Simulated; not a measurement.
**AsS$_{5}$ (P-6m2)**

Computed with DFT PBE, scalar-relativistic, plane waves, PAW.

Settings: cutoff 420 eV, Γ-centred mesh 12×12×4 on the computed 6-atom cell, Gaussian smearing of 0.10 eV; no spin polarisation.

The structure is relaxed at this level of theory with its symmetry kept, and needn't be the ground state of this composition.

Space group P-6m2 (No. 187). a = 3.309 Å, b = 3.309 Å, c = 13.865 Å, α = 90.00°, β = 90.00°, γ = 120.00°
```
atom  site  symmetry       x       y       z
  As    1c      -6m2  0.3333  0.6667  0.0000
   S    2i       3m.  0.6667  0.3333  0.8806
   S    2h       3m.  0.3333  0.6667  0.6144
   S    1f      -6m2  0.6667  0.3333  0.5000
```

* Space group: P-6m2 (No. 187)
* Volume per atom: 147.9 bohr³
* Formation energy from the elements' standard states (uncorrected): +0.577 eV/atom
* Kohn–Sham band gap: none (metal)
* Density of states at the Fermi level: 2.2 states/eV per cell
* Orbital (Löwdin) character within 0.5 eV of the Fermi level: S 3p 87 %
* Bader charge by site (e): As (1 in the cell) 0.84, S (2 in the cell) -0.43, S (2 in the cell) -0.14, S (1 in the cell) 0.30

The cell holds layers, chains or molecules and no dispersion correction was added, so their binding is poorly described.

Another cell of AsS5 relaxed alike, in I4/mcm, lies 65 meV/atom lower, so this cell isn't the stable form at this level.

The cell was found from a structure generator's guess, not taken from experiment. Löwdin shares on free-atom orbitals overweight diffuse shells.

Wall time of the runs, where recorded: PBE single point (6 atoms), 2.1 min; PBE cell relaxation (2 runs, 6 to 12 atoms), 3.2 to 5.9 min each. They ran on one thread of Intel Xeon at 2.7 GHz. Launch command: `dft run input.yaml --threads 1 --pin off --max-ram 2560MiB --backend cpu --events-out ev --progress --plain --runs-dir out`. The times give a sense of scale, and aren't a controlled comparison. The hosts were shared with other jobs. The program was a development build.
